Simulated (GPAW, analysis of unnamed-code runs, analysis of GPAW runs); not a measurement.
# Charge-transition level of the Cr on the Ga site in GaAs (PBE) (GPAW)

Aim: the charge-transition level of the Cr on the Ga site in GaAs, to be set beside the measurement. Set-up: PBE, plane waves 150 eV, 32-site cell, PBE lattice, k: the single point 1/4 1/4 1/4 then 2x2x2 shifted, dielectric constants 10.9 and 12.9 (handbook). The model is a cell of 32 host atoms with 1 Ga taken out and 1 Cr put in. The level is the Fermi energy at which two charge states have equal formation energy, after a correction for the images of the charge.

Measured beforehand: (0/-1) level above the valence-band top: 0.74 eV (quoted in “First-principles investigation of the assumptions underlying model-Hamiltonian approaches to ferromagnetism of 3d impurities in III-V semiconductors”, 2004, Priya Mahadevan and Alex Zunger, quoting earlier work (2003)).

Main program and level: GPAW 26.7.0; GPAW plane-wave PAW DFT, PBE; relaxation of all atoms of a defect supercell.

## 1. Starting point

The cell holds 32 atoms: 15 Ga, 1 Cr and 16 As. Its edges and angles: a = 9.984 Å, b = 9.984 Å, c = 9.984 Å, α = 109.5°, β = 109.5°, γ = 109.5°. It derives from GaAs (space group F-43m). Nearest the centre at fractional (0.250, 0.500, 0.250): Cr7 at 0.05 Å, As28 at 2.46 Å, As23 at 2.47 Å, As22 at 2.49 Å, As19 at 2.54 Å, Ga11 at 4.03 Å, Ga9 at 4.03 Å, Ga12 at 4.04 Å.

The host's primitive cell comes from a first run (GPAW plane-wave PAW DFT, PBE; relaxation of cell and atoms of a defect-free cell): vectors of 4.076, 4.076 and 4.076 Å. That is 23.94 Å³ an atom, 6.0 % over the diffraction cell's volume. The supercell is built on it.

## 2. Relaxation, charge 0

Every later number rests on the structure around the defect, so the atoms are relaxed at the host's lattice first.

run.py reads:

```python
import numpy as np
from ase.io import read, write
from ase.parallel import parprint, world
from gpaw import GPAW, PW
from ase.optimize import BFGS

atoms = read('POSCAR')
magmoms = np.zeros(len(atoms))
magmoms[[6]] = 3 / 1
atoms.set_initial_magnetic_moments(magmoms)
calc = GPAW(mode=PW(150),
            xc='PBE',
            kpts=[[0.25, 0.25, 0.25]],
            occupations={'name': 'fermi-dirac', 'width': 0.01, 'fixmagmom': True},
            nbands=75,
            convergence={'density': 1e-05, 'forces': 0.001},
            maxiter=150,
            symmetry='off',
            txt='gpaw.txt')
atoms.calc = calc
opt = BFGS(atoms, trajectory='relax.traj', logfile='-')
done = opt.run(fmax=0.02, steps=80)
parprint('Converged:', done)
energy = atoms.get_potential_energy()
forces = atoms.get_forces()
parprint(f'Energy: {energy:.6f} eV, largest force {np.linalg.norm(forces, axis=1).max():.4f} eV/A')
calc.write('gs.gpw')
write('final.xyz', atoms)
parprint('Moments:', atoms.get_magnetic_moments().round(3))
for s in range(calc.get_number_of_spins()):
    parprint('Levels (eV), spin', s, calc.get_eigenvalues(kpt=0, spin=s)[-16:].round(3))
```

POSCAR reads:

```
Ga Cr Ga As
 1.0000000000000000
    -5.7641435116698663    5.7641435116698521   -5.7641435116698503
     5.7641435116698725    5.7641435116698574    5.7641435116698645
     5.7641435116698778   -5.7641435116698574   -5.7641435116698645
 Ga  Cr  Ga  As 
   6   1   9  16
Direct
  0.0046150343941168 -0.0011555877498391  0.0016239911281071
 -0.0006731983681866  0.2505176790366473  0.7450358882089373
  0.0004935684355969  0.5032942930621009  0.4971805307092965
 -0.0031098525731470  0.7503924771810108  0.2451874460700320
  0.2532906404192962  0.0060014345252432  0.7520998329394225
  0.2516904842271876  0.2522703949218399  0.5059431390679902
  0.2462451307011241  0.5014963215404775  0.2468882633873389
  0.2557312934798111  0.7546657923518739  0.0040155144420225
  0.4978051142163271 -0.0051016955184603  0.5003277136209161
  0.4947238793039074  0.2478218000844722  0.2500321642625993
  0.4978967915540819  0.5021388101338745  0.0036291158581069
  0.4947583324661853  0.7449034115093769  0.7454066526665423
  0.7533854122564321  0.0025306615509780  0.2478712414478608
  0.7477908765075667  0.2479204831686763 -0.0060102501965225
  0.7442278046026586  0.4969027436300742  0.7453614171432329
  0.7528755791294832  0.7478204363863726  0.4974146863240940
 -0.0007194434915239  0.0048986879901494  0.7517901013814390
 -0.0023081050535366  0.2479458428717318  0.4939841677509342
 -0.0056250206632789  0.4983604753203428  0.2492411113325062
 -0.0018487287009178  0.7500281362100761 -0.0052968816936724
  0.2531904591975357 -0.0024460545279652  0.4983044473995094
  0.2439279731436673  0.2475492284036811  0.2476030547061345
  0.2458693187635743  0.4952637696418296 -0.0002417447278732
  0.2493936087804574  0.7475176914055892  0.7444300378003981
  0.4951117411959493 -0.0037309548048477  0.2443557787277427
  0.5050399183242804  0.2525165159679180  0.0053731747490784
  0.4990161811312784  0.5023695473570624  0.7546041091633986
  0.4947260219143768  0.7489533641162434  0.4958219407615378
  0.7526441407966202  0.0052400274054505  0.0052310296382332
  0.7494050643494258  0.2498778519817376  0.7547427353448137
  0.7535693001925364  0.4995008678282064  0.5044805329275873
  0.7487302678831631  0.7519651791831028  0.2544741426585020
```

The run is started by

```console
> OMP_NUM_THREADS=1 mpirun -n 4 gpaw python run.py > stdout
```

What it wrote:

```text
__  _  _
 | _ |_)|_||  |
 |__||  | ||/\| - 26.7.0

Input parameters:
  mode=PW(ecut=150.0),
  convergence={'density': 1e-05, 'forces': 0.001},
  kpts=KPoints(kpts=array([[0.25, 0.25, 0.25]])),
  maxiter=150,
  nbands=75,
  occupations=Occupations(name='fermi-dirac', width=0.01, fixmagmom=True),
  symmetry=Symmetry(point_group=False, time_reversal=False),
  xc=XC(name='PBE')

Diagonalizing LCAO Hamiltonian
Converting LCAO to pw mode

                               Ga As

                                     Ga
                           As
                        Ga
                             As As
                              Cr
                 Ga As         Ga As
                    Ga   As        Ga  As
                      Ga            Ga
             As            As As
                            Ga
                  As            As
               Ga            Ga  Ga
                       As
                    Ga
                         As As
                          Ga

Atoms  # Å, Bohr magnetons
|    | symbol |         x |         y |         z |    initial magnetic moments |
|----|--------|-----------|-----------|-----------|-----------------------------|
|  0 |     Ga | -0.023902 |  0.010580 | -0.042624 | ( 0.0000,  0.0000,  0.0000) |
|  1 |     Ga |  5.742394 | -2.854354 | -2.846594 | ( 0.0000,  0.0000,  0.0000) |
|  2 |     Ga |  5.764035 |  0.038086 |  0.032396 | ( 0.0000,  0.0000,  0.0000) |
|  3 |     Ga |  5.756591 |  2.894149 |  2.930000 | ( 0.0000,  0.0000,  0.0000) |
|  4 |     Ga |  2.909801 | -2.840615 | -5.760622 | ( 0.0000,  0.0000,  0.0000) |
|  5 |     Ga |  2.919672 | -0.011426 | -2.912986 | ( 0.0000,  0.0000,  0.0000) |
|  6 |     Cr |  2.894404 |  2.886990 |  0.048205 | ( 0.0000,  0.0000,  3.0000) |
|  7 |     Ga |  2.899076 |  5.800928 |  2.852784 | ( 0.0000,  0.0000,  0.0000) |
|  8 |     Ga | -0.014866 | -0.043948 | -5.782788 | ( 0.0000,  0.0000,  0.0000) |
|  9 |     Ga |  0.018042 |  2.838919 | -2.864400 | ( 0.0000,  0.0000,  0.0000) |
| 10 |     Ga |  0.045370 |  5.743430 |  0.003533 | ( 0.0000,  0.0000,  0.0000) |
| 11 |     Ga |  5.738503 |  2.848957 | -2.854759 | ( 0.0000,  0.0000,  0.0000) |
| 12 |     Ga | -2.899269 |  2.928443 | -5.756800 | ( 0.0000,  0.0000,  0.0000) |
| 13 |     Ga | -2.915969 |  5.774067 | -2.846681 | ( 0.0000,  0.0000,  0.0000) |
| 14 |     Ga |  2.870753 |  2.857684 | -5.721987 | ( 0.0000,  0.0000,  0.0000) |
| 15 |     Ga |  2.838031 |  5.783058 | -2.896308 | ( 0.0000,  0.0000,  0.0000) |
| 16 |     As |  4.365810 | -4.309336 | -4.301042 | ( 0.0000,  0.0000,  0.0000) |
| 17 |     As |  4.289895 | -1.431504 | -1.404896 | ( 0.0000,  0.0000,  0.0000) |
| 18 |     As |  4.341706 |  1.403536 |  1.468383 | ( 0.0000,  0.0000,  0.0000) |
| 19 |     As |  4.303394 |  4.343145 |  4.364458 | ( 0.0000,  0.0000,  0.0000) |
| 20 |     As |  1.398773 | -1.426972 | -4.345824 | ( 0.0000,  0.0000,  0.0000) |
| 21 |     As |  1.448093 |  1.405726 | -1.406346 | ( 0.0000,  0.0000,  0.0000) |
| 22 |     As |  1.436152 |  4.273391 |  1.438939 | ( 0.0000,  0.0000,  0.0000) |
| 23 |     As |  7.162260 |  1.455338 | -1.419743 | ( 0.0000,  0.0000,  0.0000) |
| 24 |     As | -1.466899 |  1.423888 | -4.283903 | ( 0.0000,  0.0000,  0.0000) |
| 25 |     As | -1.424609 |  4.335692 | -1.486553 | ( 0.0000,  0.0000,  0.0000) |
| 26 |     As |  4.368976 |  1.422485 | -4.330317 | ( 0.0000,  0.0000,  0.0000) |
| 27 |     As |  4.323392 |  4.310758 | -1.392586 | ( 0.0000,  0.0000,  0.0000) |
| 28 |     As | -4.277992 |  4.338401 | -4.338297 | ( 0.0000,  0.0000,  0.0000) |
| 29 |     As |  1.471099 |  1.409565 | -7.229792 | ( 0.0000,  0.0000,  0.0000) |
| 30 |     As |  1.443411 |  4.314978 | -4.372385 | ( 0.0000,  0.0000,  0.0000) |
| 31 |     As |  1.485472 |  7.183398 | -1.448179 | ( 0.0000,  0.0000,  0.0000) |

Unit cell  # Å
| periodic |         x |         y |         z |  lengths |     angles |
|----------|-----------|-----------|-----------|----------|------------|
|      yes | -5.764144 |  5.764144 | -5.764144 | 9.983789 | 109.471221 |
|      yes |  5.764144 |  5.764144 |  5.764144 | 9.983789 | 109.471221 |
|      yes |  5.764144 | -5.764144 | -5.764144 | 9.983789 | 109.471221 |

Number of symmetries: 1
Symmetry operations  # r_c * U_cc + t_c -> r_c
|   | kind |            matrix            |
|---|------|------------------------------|
| 0 |  E   |  1, 0, 0,  0, 1, 0,  0, 0, 1 |

BZ-sampling:
  Number of BZ points: 1
  Number of IBZ points: 1

K-points  # in reciprocal-cell coordinates
|   |                                coordinates |     weight |
|---|--------------------------------------------|------------|
| 0 | (  0.25000000,   0.25000000,   0.25000000) | 1.00000000 |

Plane wave coefficients: 3136
Cutoff: 150.0 eV

Spin-components: 2 (collinear spins)
Bands:           75
Projectors:      161
Spin-degeneracy: 1
Datatype:        complex128

Density:
  Valence electrons: 131.0
  Components: 2
  Grid points: [30 30 30]
  Charge: 0.0  # |e|

Potential:
  Grid points: [30 30 30]

species:
  Ga:
    name:    Gallium
    Z:       31.0
    valence: 3
    core:    28
    charge:  0.0  # [|e|]
    compensation charges:
      type: gauss
      rc: 0.37  # [Å]
      lmax: 2
    cutoffs:
      filter: 2.06  # [Å]
      core: 4.17  # [Å]
    projectors
    | kind |    occ | energy [eV] | rcut [Å] |
    |------|--------|-------------|----------|
    |   4s |  2.000 |      -8.945 |    1.164 |
    |   4p |  1.000 |      -2.580 |    1.164 |
    |    s |        |      18.266 |    1.164 |
    |    p |        |      24.631 |    1.164 |
    |    d |        |       0.000 |    1.164 |

    Using partial waves for Ga as LCAO basis

  Cr:
    name:    Chromium
    Z:       24.0
    valence: 6
    core:    18
    charge:  0.0  # [|e|]
    compensation charges:
      type: gauss
      rc: 0.35  # [Å]
      lmax: 2
    cutoffs:
      filter: 2.14  # [Å]
      core: 3.04  # [Å]
    projectors
    | kind |    occ | energy [eV] | rcut [Å] |
    |------|--------|-------------|----------|
    |   4s |  1.000 |      -4.007 |    1.164 |
    |   4p |  0.000 |      -0.989 |    1.217 |
    |   3d |  5.000 |      -2.913 |    1.111 |
    |    s |        |      23.205 |    1.164 |
    |    p |        |      26.223 |    1.217 |
    |    d |        |      24.299 |    1.111 |

    Using partial waves for Cr as LCAO basis

  As:
    name:    Arsenic
    Z:       33.0
    valence: 5
    core:    28
    charge:  0.0  # [|e|]
    compensation charges:
      type: gauss
      rc: 0.33  # [Å]
      lmax: 2
    cutoffs:
      filter: 1.87  # [Å]
[...]
|iter:   6| | -129.412070c| -7.54c| -4.29 |      |  +3.0000|
|iter:   7| | -129.412070c| -7.86c| -4.49 |      |  +3.0000|
|iter:   8| | -129.412070c| -8.29c| -4.78 |      |  +3.0000|
|iter:   9| | -129.412070c| -8.17c| -4.97 |      |  +3.0000|
|iter:  10| | -129.412070c| -8.56c| -5.28c|-1.99 |  +3.0000|
|iter:  11| | -129.412070c| -8.86c| -5.48c|-3.24c|  +3.0000|

Converged in 11 steps
SCF loop duration: 7.812 s (0.710 s/step)
Energy contributions relative to reference atoms: (reference = -1805900.027986)

Energy contributions:
  Kinetic:         292.323848
  Coulomb:        -261.284294
  Zero:              1.524418
  External:          0.000000
  Xc:             -161.976038
  Entropy:          -0.000009
  Spinorbit:         0.000000
  ----------------------------
  Free energy:    -129.412075
  Extrapolated:   -129.412070

dipole moment: (-96.775277, 96.654888, -96.070524)  # |e|*Ang

Total magnetic moment: (0.000000, 0.000000, 3.000000)

Local magnetic moments
|        x |        y |         z |
|----------|----------|-----------|
[...]
Fermi levels: 4.818, 4.068
Eigenvalues  # (at kpt = [0.250, 0.250, 0.250])
| band index |      eig [eV] | occ [0-1] |      eig [eV] | occ [0-1] |
|------------|---------------|-----------|---------------|-----------|
[...]
|        ... |               |           |               |           |
[...]
|        ... |               |           |               |           |
[...]
Gap: 0.208 eV
Transition (v -> c):
  (s=0, k=0, n=66, [0.25, 0.25, 0.25]) -> (s=0, k=0, n=67, [0.25, 0.25, 0.25])
No difference between direct/indirect transitions

Forces  # eV/Ang
|        x |        y |        z |
|----------|----------|----------|
[...]
Ga As

                                     Ga
                           As
                        Ga
                             As As
                             Cr
                 Ga As         Ga As
                    Ga   As        Ga  As
                      Ga             Ga
             As            As As
                            Ga
                  As            As
               Ga            Ga  Ga
                       As
                     Ga
                         As As
                          Ga

Atoms  # Å, Bohr magnetons
|    | symbol |         x |         y |         z |    initial magnetic moments |
|----|--------|-----------|-----------|-----------|-----------------------------|
[...]
|  6 |     Cr |  2.884571 |  2.887771 |  0.012294 | ( 0.0000,  0.0000,  2.9201) |
[...]
|  8 |     Ga |  0.047009 |  0.005802 | -5.764671 | ( 0.0000,  0.0000,  0.0048) |
|  9 |     Ga | -0.038407 |  2.869160 | -2.879584 | ( 0.0000,  0.0000,  0.0051) |
| 10 |     Ga | -0.044086 |  5.769376 |  0.015386 | ( 0.0000,  0.0000,  0.0049) |
| 11 |     Ga |  5.808077 |  2.887477 | -2.880122 | ( 0.0000,  0.0000,  0.0053) |
| 12 |     Ga | -2.880847 |  2.877177 | -5.755372 | ( 0.0000,  0.0000, -0.0016) |
| 13 |     Ga | -2.872262 |  5.811380 | -2.927105 | ( 0.0000,  0.0000,  0.0039) |
| 14 |     Ga |  2.883274 |  2.880518 | -5.755346 | ( 0.0000,  0.0000, -0.0016) |
| 15 |     Ga |  2.894762 |  5.710351 | -2.828051 | ( 0.0000,  0.0000,  0.0038) |
[...]
| 24 |     As | -1.446820 |  1.416832 | -4.339842 | ( 0.0000,  0.0000, -0.0008) |
| 25 |     As | -1.469199 |  4.339740 | -1.453864 | ( 0.0000,  0.0000, -0.0089) |
| 26 |     As |  4.315055 |  1.464123 | -4.293111 | ( 0.0000,  0.0000, -0.0003) |
| 27 |     As |  4.386427 |  4.275692 | -1.388810 | ( 0.0000,  0.0000, -0.0567) |
| 28 |     As | -4.314399 |  4.339506 | -4.339765 | ( 0.0000,  0.0000, -0.0001) |
| 29 |     As |  1.451399 |  1.464964 | -7.218393 | ( 0.0000,  0.0000, -0.0006) |
| 30 |     As |  1.447527 |  4.296878 | -4.296392 | ( 0.0000,  0.0000, -0.0003) |
| 31 |     As |  1.450999 |  7.180188 | -1.408791 | ( 0.0000,  0.0000, -0.0008) |

Unit cell  # Å
| periodic |         x |         y |         z |  lengths |     angles |
|----------|-----------|-----------|-----------|----------|------------|
|      yes | -5.764144 |  5.764144 | -5.764144 | 9.983789 | 109.471221 |
|      yes |  5.764144 |  5.764144 |  5.764144 | 9.983789 | 109.471221 |
|      yes |  5.764144 | -5.764144 | -5.764144 | 9.983789 | 109.471221 |

Initialization done in: 0.521 s

convergence criteria:
- Maximum integral of absolute [dens]ity change: 1e-05 electrons / valence electron
- Maximum change in the atomic [forces] across last 2 cycles: 0.001 eV/Ang OR
Maximum error relative to the maximum force is below inf
- Maximum [total energy] change in last 3 cyles: 0.0005 eV / valence electron
- Maximum integral of absolute [eigenst]ate change: 4e-08 eV^2 / valence electron
maximum number of iterations: 150

SCF iterations
|iter     | |      energy | eigst |  dens |force |  magmom |
|---------|-|-------------|-------|-------|------|---------|
|iter:   1| | -129.412285c| -5.21 |       |      |  +3.0000|
|iter:   2| | -129.412270c| -6.55 | -3.45 |      |  +3.0000|
|iter:   3| | -129.412232c| -6.29 | -3.51 |      |  +3.0000|
|iter:   4| | -129.412231c| -7.34 | -3.81 |      |  +3.0000|
|iter:   5| | -129.412233c| -7.39 | -4.09 |      |  +3.0000|
|iter:   6| | -129.412232c| -7.56c| -4.30 |      |  +3.0000|
|iter:   7| | -129.412233c| -7.79c| -4.45 |      |  +3.0000|
|iter:   8| | -129.412233c| -8.24c| -4.73 |      |  +3.0000|
|iter:   9| | -129.412233c| -8.10c| -4.91 |      |  +3.0000|
|iter:  10| | -129.412233c| -8.57c| -5.24c|-1.97 |  +3.0000|
|iter:  11| | -129.412233c| -8.85c| -5.47c|-3.20c|  +3.0000|

Converged in 11 steps
SCF loop duration: 7.842 s (0.713 s/step)
Energy contributions relative to reference atoms: (reference = -1805900.027986)

Energy contributions:
  Kinetic:         292.313513
  Coulomb:        -261.275756
  Zero:              1.524444
  External:          0.000000
  Xc:             -161.974430
  Entropy:          -0.000009
  Spinorbit:         0.000000
  ----------------------------
  Free energy:    -129.412238
  Extrapolated:   -129.412233

dipole moment: (-96.709122, 96.613900, -96.038785)  # |e|*Ang

Total magnetic moment: (0.000000, 0.000000, 3.000000)

Local magnetic moments
|        x |        y |         z |
|----------|----------|-----------|
[...]
Fermi levels: 4.818, 4.068
Eigenvalues  # (at kpt = [0.250, 0.250, 0.250])
| band index |      eig [eV] | occ [0-1] |      eig [eV] | occ [0-1] |
|------------|---------------|-----------|---------------|-----------|
[...]
|        ... |               |           |               |           |
[...]
|         66 |         4.717 |     1.000 |         5.714 |     0.000 |
|         67 |         4.926 |     0.000 |         5.764 |     0.000 |
|         68 |         4.928 |     0.000 |         5.882 |     0.000 |
|         69 |         5.698 |     0.000 |         5.973 |     0.000 |
|         70 |         5.731 |     0.000 |         6.116 |     0.000 |
|         71 |         5.731 |     0.000 |         6.116 |     0.000 |
|         72 |         5.942 |     0.000 |         6.263 |     0.000 |
|        ... |               |           |               |           |
|         74 |         6.547 |     0.000 |         6.562 |     0.000 |

Gap: 0.209 eV
Transition (v -> c):
  (s=0, k=0, n=66, [0.25, 0.25, 0.25]) -> (s=0, k=0, n=67, [0.25, 0.25, 0.25])
No difference between direct/indirect transitions

Forces  # eV/Ang
|        x |        y |        z |
|----------|----------|----------|
[...]
| -0.00827 | -0.00827 |  0.01600 |  # As  24
| -0.00081 |  0.00053 | -0.00453 |  # As  25
| -0.00325 | -0.00269 | -0.00315 |  # As  26
| -0.00414 |  0.00287 |  0.00442 |  # As  27
|  0.01647 | -0.00010 | -0.00087 |  # As  28
|  0.01339 | -0.01094 | -0.00787 |  # As  29
|  0.01395 |  0.00023 |  0.00441 |  # As  30
|  0.00799 | -0.00516 | -0.00595 |  # As  31

# Writing to gs.gpw (mode='')
```

Wall time 5.5 min (4 MPI ranks of Arm Neoverse V2, shared host); peak memory 0.98 GiB.

The run converged, but on settings that a careful run would not use, so its numbers are not the defect's.

(Continued in part 2 of 4.)

[Logs are printed without paths, hosts, clocks, repeated set-up lines and the standing remarks that a program may print on its own settings, such as how far it seeks lower states.]

[Hosts, paths, dates, database ids (printed as entryN), source tags and the programs' standing remarks are cut or masked in the printed files.]

[For some hosts the program warned that the k-mesh of the response run may be too coarse for force constants and the static dielectric constant; such warnings are not shown here.]
